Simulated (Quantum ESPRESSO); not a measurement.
# GaMo3 (Fm-3m) in Quantum ESPRESSO: reference runs

Reference runs on GaMo3: the cell as given.

Program: Quantum ESPRESSO 7.5. These are calculated values, not measurements. Logs are shortened: lines on timing, memory, paths and dates and some standing lists are left out, and cuts for length are marked.

### Step 1. The crystal as given

Symmetry: Fm-3m, No. 225, cubic system. The conventional cell has a = 6.210 Å, b = 6.210 Å, c = 6.210 Å, α = 90.00°, β = 90.00°, γ = 90.00°. Ga (site symmetry m-3m) is surrounded by 8 Mo at 2.69 Å. Mo (site symmetry -43m) is surrounded by 4 Ga at 2.69 Å and 4 Mo at 2.69 Å. Around Mo (site symmetry m-3m) lie 8 Mo at 2.69 Å.

The cell was built by a generator and needn't be a form met in nature.

### Step 2. Single point, PBE

pw.in

```
&CONTROL
  calculation = 'scf'
  prefix = 'pwscf'
  outdir = './tmp'
  pseudo_dir = './pseudo'
  tprnfor = .true.
  tstress = .true.
  disk_io = 'nowf'
/
&SYSTEM
  ibrav = 0
  nat = 4
  ntyp = 2
  ecutwfc = 70
  ecutrho = 560
  nbnd = 37
  occupations = 'smearing'
  smearing = 'fd'
  degauss = 0.00367493
/
&ELECTRONS
  conv_thr = 8d-10
  electron_maxstep = 120
  mixing_beta = 0.5
/
ATOMIC_SPECIES
Ga    69.7230 Ga.pbe-dn-kjpaw_psl.1.0.0.UPF
Mo    95.9500 Mo_ONCV_PBE-1.0.oncvpsp.upf
CELL_PARAMETERS angstrom
   0.0000000000    3.1047881500    3.1047881500
   3.1047881500    0.0000000000    3.1047881500
   3.1047881500    3.1047881500    0.0000000000
ATOMIC_POSITIONS crystal
Ga     0.0000000000    0.0000000000    0.0000000000
Mo     0.2500000000    0.2500000000    0.2500000000
Mo     0.7500000000    0.7500000000    0.7500000000
Mo     0.5000000000    0.5000000000    0.5000000000
K_POINTS automatic
8 8 8 0 0 0
```

Potentials or basis: SSSP 1.3 efficiency PBE.

Run with:

```console
$ OMP_NUM_THREADS=1 pw.x -in pw.in > pw.out
```

pw.out:

```text
This program is part of the open-source Quantum ESPRESSO suite
     for quantum simulation of materials; please cite
         "P. Giannozzi et al., J. Phys.:Condens. Matter 21 395502 (2009);
         "P. Giannozzi et al., J. Phys.:Condens. Matter 29 465901 (2017);
         "P. Giannozzi et al., J. Chem. Phys. 152 154105 (2020);
     in publications or presentations arising from this work. More details at

     file Ga.pbe-dn-kjpaw_psl.1.0.0.UPF: wavefunction(s)  4S renormalized
     Message from routine setup:
     using ibrav=0 with symmetry is DISCOURAGED, use correct ibrav instead

     G-vector sticks info
     --------------------
     sticks:   dense  smooth     PW     G-vecs:    dense   smooth      PW
     Sum        2665    1333    379                90249    31951    5029

     Using Slab Decomposition

     bravais-lattice index     =            0
     lattice parameter (alat)  =       8.2975  a.u.
     unit-cell volume          =     403.9453 (a.u.)^3
     number of atoms/cell      =            4
     number of atomic types    =            2
     number of electrons       =        55.00
     number of Kohn-Sham states=           37
     kinetic-energy cutoff     =      70.0000  Ry
     charge density cutoff     =     560.0000  Ry
     scf convergence threshold =      8.0E-10
     mixing beta               =       0.5000
     number of iterations used =            8  plain     mixing
     Exchange-correlation= PBE
                           (   1   4   3   4   0   0   0)

     celldm(1)=   8.297473  celldm(2)=   0.000000  celldm(3)=   0.000000
     celldm(4)=   0.000000  celldm(5)=   0.000000  celldm(6)=   0.000000

     crystal axes: (cart. coord. in units of alat)
               a(1) = (   0.000000   0.707107   0.707107 )
               a(2) = (   0.707107   0.000000   0.707107 )
               a(3) = (   0.707107   0.707107   0.000000 )

     reciprocal axes: (cart. coord. in units 2 pi/alat)
               b(1) = ( -0.707107  0.707107  0.707107 )
               b(2) = (  0.707107 -0.707107  0.707107 )
               b(3) = (  0.707107  0.707107 -0.707107 )

     PseudoPot. # 1 for Ga read from file:
     Ga.pbe-dn-kjpaw_psl.1.0.0.UPF
     Pseudo is Projector augmented-wave + core cor, Zval = 13.0
     Generated using "atomic" code by A. Dal Corso  v.5.1
     Shape of augmentation charge: PSQ
     Using radial grid of 1205 points,  6 beta functions with:
                l(1) =   0
                l(2) =   0
                l(3) =   1
                l(4) =   1
                l(5) =   2
                l(6) =   2
     Q(r) pseudized with 0 coefficients

     PseudoPot. # 2 for Mo read from file:
     Mo_ONCV_PBE-1.0.oncvpsp.upf
     Pseudo is Norm-conserving, Zval = 14.0
     Generated using ONCVPSP code by D. R. Hamann
     Using radial grid of 1526 points,  6 beta functions with:
                l(1) =   0
                l(2) =   0
                l(3) =   1
                l(4) =   1
                l(5) =   2
                l(6) =   2

     atomic species   valence    mass     pseudopotential
     Ga               13.00    69.72300     Ga( 1.00)
     Mo               14.00    95.95000     Mo( 1.00)

     48 Sym. Ops., with inversion, found

   Cartesian axes

     site n.     atom                  positions (alat units)
         1        Ga     tau(   1) = (   0.0000000   0.0000000   0.0000000  )
         2        Mo     tau(   2) = (   0.3535534   0.3535534   0.3535534  )
         3        Mo     tau(   3) = (   1.0606602   1.0606602   1.0606602  )
         4        Mo     tau(   4) = (   0.7071068   0.7071068   0.7071068  )

     number of k points=    29  Fermi-Dirac smearing, width (Ry)=  0.0037
                       cart. coord. in units 2pi/alat
        k(    1) = (   0.0000000   0.0000000   0.0000000), wk =   0.0039062
        k(    2) = (   0.0883883   0.0883883  -0.0883883), wk =   0.0312500
        k(    3) = (   0.1767767   0.1767767  -0.1767767), wk =   0.0312500
        k(    4) = (   0.2651650   0.2651650  -0.2651650), wk =   0.0312500
        k(    5) = (  -0.3535534  -0.3535534   0.3535534), wk =   0.0156250
        k(    6) = (   0.1767767   0.0000000   0.0000000), wk =   0.0234375
[... 21 lines left out ...]
        k(   28) = (  -0.7071068   0.1767767  -0.0000000), wk =   0.0468750
        k(   29) = (  -0.7071068   0.3535534   0.0000000), wk =   0.0234375

     Dense  grid:    90249 G-vectors     FFT dimensions: (  64,  64,  64)

     Smooth grid:    31951 G-vectors     FFT dimensions: (  45,  45,  45)

     Initial potential from superposition of free atoms

     starting charge      54.9941, renormalised to      55.0000
     Starting wfcs are   39 randomized atomic wfcs

     Self-consistent Calculation

     iteration #  1     ecut=    70.00 Ry     beta= 0.50
     Davidson diagonalization with overlap
     ethr =  1.00E-02,  avg # of iterations =  3.1

     Threshold (ethr) on eigenvalues was too large:
     Diagonalizing with lowered threshold

     Davidson diagonalization with overlap
     ethr =  2.06E-04,  avg # of iterations =  5.5

     total energy              =    -689.30615855 Ry
     estimated scf accuracy    <       0.12462090 Ry
[... 99 lines left out ...]
     iteration # 16     ecut=    70.00 Ry     beta= 0.50
     Davidson diagonalization with overlap
     ethr =  2.23E-11,  avg # of iterations =  4.2

     End of self-consistent calculation

          k = 0.0000 0.0000 0.0000 (  4015 PWs)   bands (ev):

   -41.2458 -40.7910 -40.7717 -15.5189 -15.5189 -15.5189 -15.1061 -15.1061
   -15.1061 -14.6288 -14.6288 -14.6288   5.3014   5.3014   5.3014   5.3085
     5.3085  10.4768  15.5702  15.5702  16.0546  16.0546  16.0546  17.9328
    17.9328  17.9328  21.7770  21.7770  21.7770  22.0026  22.0026  22.7424
    22.7424  22.9316  26.0284  26.0284  26.0284
[... 27 lines left out ...]
   -41.1793 -40.8294 -40.8028 -15.6349 -15.6349 -15.5481 -14.9872 -14.9872
   -14.9834 -14.7326 -14.6290 -14.6290   5.2792   5.2948   5.2948   5.3327
     5.3327  12.3955  14.7331  15.6901  15.6901  17.0626  17.0639  17.0639
    18.5187  18.5187  19.4538  19.4538  19.8183  21.8201  21.8201  21.8924
    21.8924  22.5356  25.2958  27.5181  27.5181

          k = 0.1768 0.0000 0.0000 (  3967 PWs)   bands (ev):

   -41.2342 -40.7947 -40.7802 -15.5701 -15.5701 -15.5051 -15.0622 -15.0574
   -15.0574 -14.6911 -14.6244 -14.6244   5.2969   5.2999   5.2999   5.3122
     5.3141  10.7607  15.0486  15.7298  16.1942  16.1942  16.4160  17.6652
    18.0698  18.0698  21.1296  21.1296  21.1997  21.6648  22.0459  22.7235
    22.8438  23.4593  25.7047  26.9066  26.9066
[... 35 lines left out ...]
   -41.2005 -40.8097 -40.8005 -15.6166 -15.5950 -15.5852 -15.0207 -14.9768
   -14.9223 -14.7920 -14.6371 -14.6185   5.2858   5.2946   5.2969   5.3231
     5.3269  11.6234  15.0159  15.3817  16.2142  16.8426  17.1943  17.2917
    17.7593  18.2524  19.5897  20.1982  20.3122  21.4067  21.8781  22.3302
    22.8418  24.5072  25.3241  25.8485  26.3258

          k = 0.0000-0.1768 0.1768 (  4009 PWs)   bands (ev):

   -41.2239 -40.7984 -40.7873 -15.5896 -15.5612 -15.5524 -15.0667 -15.0181
   -14.9929 -14.7275 -14.6347 -14.6201   5.2931   5.2981   5.2992   5.3161
     5.3185  11.0215  15.2243  15.2878  16.1778  16.3707  16.9471  17.6524
    17.7707  18.0854  20.4926  20.6689  20.9541  21.6408  21.9640  22.5846
    22.9726  24.1242  25.8722  26.7476  26.8494

          k = 0.3536 0.0000 0.0000 (  3976 PWs)   bands (ev):

   -41.2042 -40.8035 -40.8028 -15.6673 -15.6673 -15.4610 -14.9610 -14.9610
   -14.9551 -14.8505 -14.6193 -14.6193   5.2852   5.2967   5.2967   5.3209
     5.3218  11.4788  14.3487  16.1941  16.5426  16.5426  16.8691  17.0133
    18.4815  18.4815  20.0672  20.0672  20.7540  20.7888  21.9184  22.5716
    22.6781  23.5537  25.6960  25.6960  25.9879
[... 19 lines left out ...]
   -41.1658 -40.8281 -40.8182 -15.6864 -15.6655 -15.5399 -15.0740 -14.9244
   -14.8527 -14.7285 -14.6519 -14.6376   5.2804   5.2858   5.2938   5.3263
     5.3348  12.3160  15.1650  15.6458  16.0824  16.7147  16.9908  17.6500
    18.4343  18.8464  19.0503  19.2171  19.9426  20.8484  21.3255  22.4899
    22.6591  22.7746  24.1558  24.5277  26.9468

          k = 0.0000-0.3536 0.3536 (  3991 PWs)   bands (ev):

   -41.1801 -40.8163 -40.8150 -15.6399 -15.6285 -15.5960 -15.0093 -14.9708
   -14.8655 -14.7890 -14.6405 -14.6233   5.2833   5.2882   5.2951   5.3254
     5.3326  12.0603  14.9764  15.6268  16.3844  16.5577  17.1545  17.4020
    18.3225  18.3762  19.0046  19.5480  20.0820  20.9796  21.6781  22.4672
    23.0068  23.9336  24.5140  24.9436  26.3678

          k = 0.5303-0.0000 0.0000 (  4016 PWs)   bands (ev):

   -41.1701 -40.8293 -40.8124 -15.7457 -15.7457 -15.3814 -15.0432 -14.8723
   -14.8723 -14.8462 -14.6252 -14.6252   5.2721   5.2937   5.2937   5.3210
     5.3295  12.0816  14.3671  16.0223  16.8890  16.9618  16.9618  17.2042
    18.5905  18.5905  19.7059  19.8505  19.8505  20.8823  21.3569  22.0312
    22.6332  23.2113  23.8042  23.8042  27.0419

          k =-0.0884-0.6187 0.6187 (  4000 PWs)   bands (ev):

   -41.1583 -40.8370 -40.8169 -15.7572 -15.7523 -15.3695 -15.1300 -14.8537
   -14.8164 -14.8044 -14.6403 -14.6319   5.2698   5.2914   5.2929   5.3205
     5.3329  12.2094  14.8005  15.6836  16.9081  17.0126  17.2176  17.3650
    18.0967  18.4106  19.8138  19.8432  20.0390  20.9284  21.2130  21.7210
    22.5643  23.0552  23.2636  23.3202  27.4157

          k = 0.0000-0.5303 0.5303 (  4031 PWs)   bands (ev):

   -41.1565 -40.8345 -40.8213 -15.7343 -15.7203 -15.4437 -15.1371 -14.8737
   -14.8133 -14.7187 -14.6793 -14.6370   5.2743   5.2875   5.2929   5.3227
     5.3349  12.3021  15.2389  15.4241  16.7385  16.7811  16.9531  17.7424
    18.2335  18.4298  19.5126  19.6680  20.2034  20.6329  20.9336  21.9805
    22.8651  22.9442  23.3483  23.3675  27.4324

          k =-0.7071 0.0000 0.0000 (  3984 PWs)   bands (ev):

   -41.1543 -40.8420 -40.8161 -15.7749 -15.7749 -15.2993 -15.1714 -14.8331
   -14.8331 -14.8006 -14.6334 -14.6334   5.2662   5.2926   5.2926   5.3183
     5.3331  12.1829  14.9134  15.6811  16.8099  17.2286  17.2286  17.3954
    18.2556  18.2556  19.0451  20.3996  20.3996  21.1171  21.1830  21.6018
    22.6148  22.7814  22.7814  23.2671  27.4070

          k = 0.3536 0.1768 0.0000 (  3990 PWs)   bands (ev):

   -41.1973 -40.8073 -40.8062 -15.6597 -15.6422 -15.5155 -14.9892 -14.9648
   -14.9114 -14.8314 -14.6314 -14.6170   5.2846   5.2941   5.2964   5.3227
     5.3260  11.6622  14.5775  15.8493  16.5022  16.6444  16.9437  17.4830
    17.8964  18.3978  19.5494  19.9939  20.5906  21.0355  21.9023  22.4363
    22.7959  24.1697  25.1687  25.3196  26.2697
[... 27 lines left out ...]
   -41.1582 -40.8316 -40.8225 -15.7625 -15.6518 -15.4934 -15.1233 -14.8575
   -14.8282 -14.7340 -14.6672 -14.6400   5.2767   5.2859   5.2932   5.3233
     5.3349  12.3132  15.0954  15.4596  16.5389  16.9207  17.1962  17.6868
    18.1884  18.5229  19.1669  19.6330  20.3857  20.6889  21.2173  21.7955
    22.3771  23.0848  23.3477  23.7859  27.7015

          k = 0.0000-0.3536 0.5303 (  3995 PWs)   bands (ev):

   -41.1621 -40.8253 -40.8247 -15.7428 -15.5924 -15.5717 -15.0982 -14.8887
   -14.8299 -14.7352 -14.6594 -14.6411   5.2817   5.2827   5.2936   5.3246
     5.3350  12.3070  15.1033  15.5952  16.2912  16.7317  17.2274  17.8533
    18.0179  18.9188  19.0170  19.3052  20.0091  20.7655  21.3776  22.3036
    22.6023  22.9723  23.7170  23.8577  27.5744

          k =-0.7071 0.1768-0.0000 (  4020 PWs)   bands (ev):

   -41.1543 -40.8383 -40.8199 -15.7802 -15.7174 -15.3905 -15.1592 -14.8284
   -14.8053 -14.7830 -14.6511 -14.6404   5.2706   5.2893   5.2928   5.3204
     5.3343  12.2582  15.0336  15.5249  16.7226  17.1976  17.3074  17.4476
    17.9584  18.3781  19.5818  20.0330  20.2192  20.7229  21.2943  21.4990
    22.3543  22.9162  23.2515  23.2722  27.6644

          k =-0.7071 0.3536 0.0000 (  3996 PWs)   bands (ev):

   -41.1543 -40.8291 -40.8291 -15.7853 -15.5677 -15.5677 -15.1469 -14.8180
   -14.8158 -14.7040 -14.7040 -14.6477   5.2806   5.2806   5.2931   5.3222
     5.3359  12.3400  15.2617  15.2617  16.4986  17.1913  17.3952  17.8554
    17.8554  18.7109  18.7109  19.9462  20.3716  20.8476  21.3205  21.6251
    21.6251  23.2050  23.2050  23.6074  28.1239

     the Fermi energy is    19.7695 ev

!    total energy              =    -689.33087394 Ry
     estimated scf accuracy    <          5.0E-11 Ry
     smearing contrib. (-TS)   =      -0.00150124 Ry
     internal energy E=F+TS    =    -689.32937270 Ry

     The total energy is F=E-TS. E is the sum of the following terms:
     one-electron contribution =    -131.21242811 Ry
     hartree contribution      =     108.08325048 Ry
     xc contribution           =     -85.43455619 Ry
     ewald contribution        =    -469.31300407 Ry
     one-center paw contrib.   =    -111.45263481 Ry

     convergence has been achieved in  16 iterations

     Forces acting on atoms (cartesian axes, Ry/au):

     atom    1 type  1   force =     0.00000000    0.00000000   -0.00000000
     atom    2 type  2   force =    -0.00000000    0.00000000    0.00000000
     atom    3 type  2   force =     0.00000000    0.00000000   -0.00000000
     atom    4 type  2   force =     0.00000000    0.00000000   -0.00000000

     Total force =     0.000000     Total SCF correction =     0.000000

     Computing stress (Cartesian axis) and pressure

          total   stress  (Ry/bohr**3)                   (kbar)     P=       82.19
   0.00055869   0.00000000   0.00000000           82.19        0.00        0.00
   0.00000000   0.00055869  -0.00000000            0.00       82.19       -0.00
   0.00000000  -0.00000000   0.00055869            0.00       -0.00       82.19

=------------------------------------------------------------------------------=
   JOB DONE.
=------------------------------------------------------------------------------=
```

Wall time 62 s (1 thread of AMD EPYC 9R45 (Zen 5), shared host); peak memory 0.42 GiB.

Results:

```
Free energy            : -9378.8243 eV
Pressure               : 8.2 GPa
Band gap on the k mesh : none (metal or under the smearing width)
```
